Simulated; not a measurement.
# Cu2Te: the band gap up the ladder of functionals

One table from this session's results is given with a row withheld; the runs are named, their logs left out.

Code: an electronic-structure code. PAW datasets, plane waves. The calculation is spin-unpolarised, and the structure need not be a phase that has been made.

## The cell

The cell was relaxed beforehand with r2SCAN.

The symmetry is Fm-3m (No. 225, cubic); conventional cell a = 6.119 Å, 19.09 Å³ an atom. Te has 8 Cu at 2.65 Å; Cu has 4 Te at 2.65 Å.

The structure in full:

Space group Fm-3m (No. 225). a = 6.119 Å, b = 6.119 Å, c = 6.119 Å, α = 90.00°, β = 90.00°, γ = 90.00°
```csv
atom,site,symmetry,x,y,z
Te,4a,m-3m,0.0000,0.0000,0.0000
Cu,8c,-43m,0.2500,0.7500,0.7500
```

The first run:

input.yaml reads:

```yaml
crystal:
  lattice:
    - [0.0, 3.0595730239, 3.0595730239]
    - [3.0595730239, 0.0, 3.0595730239]
    - [3.0595730239, 3.0595730239, 0.0]
  atoms:
    - { symbol: Te, position: [0.0, 0.0, 0.0] }
    - { symbol: Cu, position: [0.25, 0.25, 0.25] }
    - { symbol: Cu, position: [0.75, 0.75, 0.75] }
kpoints:
  mp_grid: { grid: [8, 8, 8] }
  band_path:
    path:
      - [[0.0, 0.0, 0.0], [0.5, 0.0, 0.5], [0.625, 0.25, 0.625]]
      - [[0.375, 0.375, 0.75], [0.0, 0.0, 0.0], [0.5, 0.5, 0.5], [0.5, 0.25, 0.75], [0.5, 0.0, 0.5]]
    npoints: 10
hamiltonian:
  xc: pbe
scf:
  occupations: { method: fermi_dirac, width: 0.02 }
  n_extra_bands: 4
output:
  forces: true
  stress: true
  eigenvalues: true
```

Steps of the session up to this table: PBE band path; r2SCAN at the same geometry; Single point with HSE06; PBE+SOC at the same geometry; PBE0 at the same geometry; LDA; HSE06+SOC.

One table of the session follows, with a row left open; its other results are not shown here.

```
    level  gap (eV)
      PBE     -0.06
   r2SCAN      0.27
    HSE06      0.89
  PBE+SOC         ?
      LDA     -0.15
HSE06+SOC      0.71
```

Q: Estimate the row for PBE+SOC from the others.

As computed: gap (eV): -0.24. In the column «gap (eV)» it is the lowest.

Meshes: PBE 8×8×8, r2SCAN 8×8×8, HSE06 6×6×6, PBE+SOC 8×8×8, LDA 8×8×8, HSE06+SOC 4×4×4

In words: PBE finds no gap, while r2SCAN, HSE06+SOC, HSE06 open one of up to 0.89 eV: the level of theory decides whether this is called a metal.

To keep in mind: Warnings in the runs' records: stress scf threshold loose, stress exchange threshold loose, metallic semilocal start, little group invariance lost.

Timing: 7 timed runs behind this (inputs of 3 atoms) needed 1.6 s to 3.2 min of wall time each (median 12 s), on 2 threads (processor not recorded). For example: LDA single point, 1.6 s; PBE band structure, 2.1 s; r2SCAN single point, 4.4 s; HSE06 single point, 92 s; PBE0 single point, 94 s. Each time covers all that its run computed. The program was a development build.
